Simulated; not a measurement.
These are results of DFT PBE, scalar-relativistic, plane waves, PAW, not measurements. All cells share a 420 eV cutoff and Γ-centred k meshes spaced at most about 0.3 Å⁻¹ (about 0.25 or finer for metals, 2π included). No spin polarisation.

Each guess is relaxed in cell and atoms at zero pressure, on a coarse mesh first where it starts far from rest and then on a converged one. The steps can't lower the symmetry of the start, but it can rise. Energies are static (0 K, no zero-point motion).

Two unrelaxed guesses for Zr2AlN3:

A.

```xyz
6
Lattice="5.5039 0.0000 0.0000 -2.7520 4.7666 0.0000 0.0000 0.0000 3.0407" Properties=species:S:1:pos:R:3 pbc="T T T"
Zr    0.0000    3.1777    0.0000
Zr    2.7520    1.5888    0.0000
Al    0.0000    0.0000    0.0000
N     2.7520    0.0000    1.5203
N     1.3760    2.3833    1.5203
N    -1.3760    2.3833    1.5203
```

B.

```xyz
6
Lattice="4.3013 0.0000 0.0000 -2.1506 3.7250 0.0000 0.0000 0.0000 5.8575" Properties=species:S:1:pos:R:3 pbc="T T T"
Zr    0.0000    2.4834    2.9288
Zr    2.1507    1.2417    2.9288
Al    0.0000    0.0000    0.0000
N     0.0000    2.4834    0.0000
N     2.1507    1.2417    0.0000
N     0.0000    0.0000    2.9288
```

Question: Which guess leads to the lower structure, and by how much?

Answer: A ends lower, by 1.15 eV/atom. A: P6/mmm at 13.3 Å³/atom → P6/mmm at 14.0 Å³/atom; B: P6/mmm at 15.6 Å³/atom → P6/mmm at 13.9 Å³/atom. Counting N atoms around Al and Zr (those within 1.25 times the shortest such distance or 1.15 times the sum of covalent radii, 1.27 where that leaves under three; a plus sign parts nearer from farther groups; the shortest distance is added where it exceeds 1.18 times the sum of covalent radii), the end of A has Zr 6, Al 12 from 3.2 Å and the end of B has Zr 2+3, Al 2. End of A. Conventional cell: a = 5.732 Å, c = 2.951 Å. Zr has 6 N at 2.22 Å, 2 Zr at 2.95 Å, 3 Zr at 3.31 Å and 3 Al at 3.31 Å; Al has 2 Al at 2.95 Å, 12 N at 3.22 Å and 6 Zr at 3.31 Å; N is surrounded by 4 Zr at 2.22 Å, 6 N at 2.87–2.95 Å and 4 Al at 3.22 Å. End of B. Conventional cell: a = 4.863 Å, c = 4.084 Å. Zr has 2 N at 2.04 Å, 3 Zr at 2.81 Å and 3 N at 2.81 Å; around Al lie 2 N at 2.04 Å; around N on a site of symmetry -6m2 lie 2 Zr at 2.04 Å; 1 more site not described.

Ends held by symmetry can be saddle points. Neither end is the lowest form computed: that has Zr and Al ordered on rock salt sites, space group P-3m1 (No. 164) and lies 0.57 eV/atom below the better end. Some structure types and database cells were kept out of the candidates from the start, so a known form may be missing.
